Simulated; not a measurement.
**Kick test of a cell of Li3Au**

The cell was reached from a generator's guess, though it ends in a space group that the part of the Crystallography Open Database at hand lists for this formula.

Computed with DFT PBE, scalar-relativistic, plane waves, PAW. Plane waves to 420 eV, a k mesh through Γ of 10×10×10 on the computed 4-atom cell and Gaussian smearing (0.10 eV); no spin polarisation.

The cell below (4 atoms, space group Fm-3m (No. 225)) is relaxed within its symmetry.

```
CELL_PARAMETERS angstrom
0.00000 3.14836 3.14836
3.14836 0.00000 3.14836
3.14836 3.14836 0.00000
ATOMIC_POSITIONS crystal
Li 0.25000 0.25000 0.25000
Li 0.75000 0.75000 0.75000
Li 0.00000 0.00000 0.00000
Au 0.50000 0.50000 0.50000
```

For the test a repeat of it with 8 atoms (edges 4.45, 4.45, 7.71 Å) was strained at random (σ = 1.5 % a component), the atoms were moved at random (σ = 0.15 Å), and all was relaxed again on a coarse 6×6×6 mesh (in the run’s order of axes) with 0.20 eV smearing, with no symmetry imposed.

Spin–orbit coupling, which can matter for Au, is left out.

Task: Is the structure stable against such a distortion?

Result: It returns, within 1 meV/atom of the unmoved cell on that mesh and with the same symmetry when read at 0.1 Å (P-1 at 0.01 Å, so small strains and shifts remain). No instability shows in this cell; modes of other wave vectors, which need another repeat, aren't tested.

Wall times, where recorded: PBE single point (8 atoms), 4.3 s; PBE cell relaxation (2 runs, 4 to 8 atoms), 5.8 s to 2.1 min each. They ran on one thread of Intel Xeon at 2.3 GHz. Launch command: `dft run input.yaml --threads 1 --pin off --max-ram 2560MiB --backend cpu --events-out ev --progress --plain --runs-dir out`. Each time covers all that its run computed. The hosts were shared, so the times are rough. The program was a development build.
